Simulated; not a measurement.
**Polymorphs of Ti₂WN₃**

Computed with DFT PBE, scalar-relativistic, plane waves, PAW. All cells share a 420 eV cutoff and Γ-centred k meshes spaced at most about 0.3 Å⁻¹ (about 0.25 or finer for metals, 2π included). No spin polarisation.

The zero of energy is the elements' standard structures at the same level (N₂ as a molecule); no fitted shifts are applied.

All energies are static (0 K, no zero-point motion). Only the structures computed here compete, so a lower one can exist. Spin–orbit coupling, which can matter for W, is left out.

Invented guesses were relaxed alike, and ends that match in structure were merged. ΔE counts from the first row. Coordination counts N atoms around Ti and W (those within 1.25 times the shortest such distance or 1.15 times the sum of covalent radii). The ends were matched against large subsets of the Crystallography Open Database and the Materials Project, so a missing match doesn't prove that a structure is unreported.

```
#                                reached from  type and space group  atoms  Å³/atom  coordination  ΔE (meV/atom)  gap on mesh (eV)  in databases
1  Ti and W ordered on tungsten carbide sites         R32 (No. 155)      6      9.9     Ti 6, W 6              0              0.00      no match
2  Ti and W ordered on tungsten carbide sites       P-6m2 (No. 187)      6     10.0     Ti 6, W 6             27              0.00      no match
3         Ti and W ordered on rock salt sites       P-3m1 (No. 164)      6      9.8     Ti 6, W 6             46              0.00      no match
```

The lowest: Space group R32 (No. 155), trigonal, a = 4.974 Å, c = 8.276 Å. Ti has 6 N at 2.16 Å, 4 Ti at 2.74–2.87 Å and 4 W at 2.77–2.87 Å; around W lie 6 N at 2.15 Å and 8 Ti at 2.77–2.87 Å; N has 2 W at 2.15 Å and 4 Ti at 2.16 Å. Its energy over the elements is −1.15 eV/atom. It lies below the elements, which doesn't yet make it stable against other compounds or structures. An observed structure of this formula, if there is one, may be missing.

Space group R32:H (No. 155). a = 4.974 Å, b = 4.974 Å, c = 8.276 Å, α = 90.00°, β = 90.00°, γ = 120.00°
```json
{"atom": "Ti", "site": "6c", "symmetry": "3.", "x": "0.3333", "y": "0.6667", "z": "0.8322"}
{"atom": "W", "site": "3b", "symmetry": "32", "x": "0.3333", "y": "0.6667", "z": "0.1667"}
{"atom": "N", "site": "9d", "symmetry": ".2", "x": "0.0000", "y": "0.6641", "z": "0.0000"}
```

The second: Space group P-6m2 (No. 187), hexagonal, a = 2.878 Å, c = 8.332 Å. Ti is surrounded by 6 N at 2.13–2.23 Å, 1 Ti at 2.66 Å, 1 W at 2.84 Å and 6 Ti at 2.88 Å; around W lie 6 N at 2.13 Å, 2 Ti at 2.84 Å and 6 W at 2.88 Å; around N on a site of symmetry 3m lie 3 W at 2.13 Å and 3 Ti at 2.23 Å; N on a site of symmetry -6m2 is surrounded by 6 Ti at 2.13 Å. Counting N atoms around Ti and W, the first and the second both have Ti 6, W 6. Shaken at random and relaxed again, row 1 came back. Shaken at random and relaxed again, row 2 came back. Cells without such a test can be saddle points. Some candidate types were left out of the draw beforehand, so a known form may be missing.
